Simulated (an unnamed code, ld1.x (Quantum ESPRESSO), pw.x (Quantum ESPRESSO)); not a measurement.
## boron: does the ultrasoft potential hold in the solid?

B, ultrasoft, made with ld1.x (Quantum ESPRESSO) 7.5 (PBE, scalar-relativistic). Core [He], reference 2s2 2p1. Waves: 2s (bound): rcut 1.35, rcutus 1.60 bohr; 2s channel at -0.4 Ry: rcut 1.35, rcutus 1.60 bohr; 2p (bound): rcut 2.90, rcutus 3.75 bohr; 2p channel at 0.8 Ry: rcut 2.90, rcutus 3.75 bohr; 3d channel at -0.05 Ry: rcut 3.85, rcutus 4.35 bohr; 3d channel at 1.25 Ry: rcut 3.85, rcutus 4.35 bohr. Local part: all-electron potential smoothed inside 1.40 bohr (lloc = -1). Core correction: none. Augmentation charge: PSQ, radius 1.35 bohr.

Atomic tests: cutoffs needed: 6 Ry and 6 Ry (the cutoffs (Ry, on a coarse ladder) from which the occupation-weighted sum of valence levels, in a spherical-Bessel basis at the reference potential, stays within 10 and 1 mRy of its value at 400 Ry); ghost test: no extra level below or beside the all-electron valence levels (s, p, d, f tested) (spherical-Bessel basis up to 400 Ry, 20 bohr box); largest excitation error: +79 meV (all-electron minus pseudo) for 2s1 2p0, out of 7 test configurations.

Crystal test: bcc B in pw.x 7.5, no spin, 18³ k-points, Fermi–Dirac smearing 0.01 Ry, cutoffs 40/320 Ry. The lattice is a test structure that the element need not adopt, and mesh and smearing are coarse.

pw.x input:

```
&control
  calculation='scf', prefix='x', pseudo_dir='./', outdir='./tmp', tstress=.true., disk_io='none'
/
&system
  ibrav=0, nat=1, ntyp=1, ecutwfc=40, ecutrho=320, nbnd=8,
  occupations='smearing', smearing='fd', degauss=0.01
/
&electrons
  conv_thr=1e-09, mixing_beta=0.4, electron_maxstep=70
/
ATOMIC_SPECIES
B 1.0 B.UPF
CELL_PARAMETERS angstrom
  -1.15592406 1.15592406 1.15592406
  1.15592406 -1.15592406 1.15592406
  1.15592406 1.15592406 -1.15592406
ATOMIC_POSITIONS crystal
B 0.0000 0.0000 0.0000
K_POINTS automatic
18 18 18 0 0 0
```

```bash
pw.x < B.scf.in > B.scf.out
```

How does the run end?

Failed (cdiaghg: S matrix not positive definite). The largest radius (4.35 bohr) exceeds half the bond length (1.89 bohr), so the spheres overlap, which is one possible source of error among others. The logarithmic derivative shows an extra or strongly shifted pseudo pole above the reference energy (d near 0.89 Ry). The log shows:

```
Message from routine setup:
     using ibrav=0 with symmetry is DISCOURAGED, use correct ibrav instead
     lattice parameter (alat)  =       3.7835  a.u.
     unit-cell volume          =      41.6912 (a.u.)^3
     number of electrons       =         3.00
     number of Kohn-Sham states=            8
     kinetic-energy cutoff     =      40.0000  Ry
     charge density cutoff     =     320.0000  Ry
     scf convergence threshold =      1.0E-09
     Exchange-correlation= PBE
     number of k points=   195  Fermi-Dirac smearing, width (Ry)=  0.0100
     iteration #  1     ecut=    40.00 Ry     beta= 0.40
     negative rho (up, down):  1.155E+02 0.000E+00
     total energy              =   74511.44688438 Ry
     estimated scf accuracy    <  114012.88500214 Ry
     iteration #  2     ecut=    40.00 Ry     beta= 0.40
     c_bands:  1 eigenvalues not converged
     c_bands:  3 eigenvalues not converged
     c_bands:  2 eigenvalues not converged
     c_bands:  3 eigenvalues not converged
     [... 86 repeated lines left out ...]
     Error in routine cdiaghg (25):
     S matrix not positive definite
```
